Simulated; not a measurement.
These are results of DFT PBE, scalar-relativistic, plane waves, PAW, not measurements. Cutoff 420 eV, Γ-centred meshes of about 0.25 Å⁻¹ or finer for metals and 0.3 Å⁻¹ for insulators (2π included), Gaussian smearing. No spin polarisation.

This relaxed Nb2SiO cell comes from a structure search over trial cells.

```
Nb Si O
1.0
     4.23090    0.00000    0.00000
     0.00000    4.23090    0.00000
     0.00000    0.00000    3.31801
Nb Si O
2 1 1
Direct
  0.00000 0.50000 0.50000
  0.50000 0.00000 0.50000
  0.50000 0.50000 0.00000
  0.00000 0.00000 0.50000
```

Question: Does it survive phonon and random-displacement tests?

Answer: As far as tested, yes. The phonons on a 2×2×2 q mesh of the computed 4-atom cell show no imaginary mode. (Phonon run: 8×8×10 k mesh, Gaussian smearing of 0.10 eV.) After random moves of the atoms it relaxes back. The optical modes at Γ run from 178 to 487 cm⁻¹, and the highest mode on the mesh lies at 564 cm⁻¹. Nb is surrounded by 2 O at 2.12 Å, 4 Si at 2.69 Å and 4 Nb at 2.99 Å; around Si lie 8 Nb at 2.69 Å; around O lie 4 Nb at 2.12 Å.

Phonons of metals hang on the k mesh and the smearing.

Wall-clock times, where recorded: PBE cell relaxation (4 atoms), 58 s on one thread; PBE phonon run, 6.1 min on 3 threads. They ran on Arm Neoverse V1. Each time covers all that its run computed. The hosts were shared, so the times are rough. The program was a development build.
